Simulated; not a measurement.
## Structure relaxation of Mo3I

Method: DFT PBE, scalar-relativistic, plane waves, PAW. Cutoff 420 eV, Γ-centred k mesh, Gaussian smearing, no spin polarisation in the final step.

Mo3I was placed on the ReO3 structure type (Pm-3m, No. 221), with I in place of Re, Mo in place of O, at a guessed volume.

```
Mo I
1.0
     4.78409    0.00000    0.00000
     0.00000    4.78409    0.00000
     0.00000    0.00000    4.78409
Mo I
3 1
Direct
  0.50000 0.00000 0.00000
  0.00000 0.50000 0.00000
  0.00000 0.00000 0.50000
  0.00000 0.00000 0.00000
```

Steps on the 4×4×4 mesh (4 atoms). 5 of 5 steps are shown, and the free energy counts from the last. Trial steps that were taken back and renewals of the plane-wave basis can be among the rows.

```
step  ΔF (meV/atom) V (Å³/atom) P (GPa)
   1           78.9        27.37    10.07
   2           16.6        31.54    -3.47
   3            0.8        30.36    -0.64
   4            0.3        30.10     0.06
   5            0.0        30.10     0.06
```

A final relaxation ran on a 10×10×10 mesh. The relaxed crystal, Pm-3m (No. 221):

Space group Pm-3m (No. 221). a = 4.940 Å, b = 4.940 Å, c = 4.940 Å, α = 90.00°, β = 90.00°, γ = 90.00°
| atom | site | symmetry | x | y | z |
| --- | --- | --- | --- | --- | --- |
| Mo | 3d | 4/mm.m | 0.5000 | 0.0000 | 0.0000 |
| I | 1a | m-3m | 0.0000 | 0.0000 | 0.0000 |

```yaml
Volume_per_atom: 30.14 Å³
Density: 5.71 g/cm³
Energy_over_the_elements: 3.23 eV/atom
Gap_on_the_10×10×10_mesh: 0 eV (a metal)
```

Formation energies are uncorrected and refer to the elements' standard structures at the same level.

The final run used a 10×10×10 mesh on its 4-atom cell and 0.10 eV smearing. For metals, differences of a few meV/atom aren't resolved. Spin–orbit coupling is left out.

A structure relaxed within its symmetry needn't be a true minimum.

Cost: 3 runs of about 2.5 core-minutes in all, on Arm Neoverse N1 (shared hosts).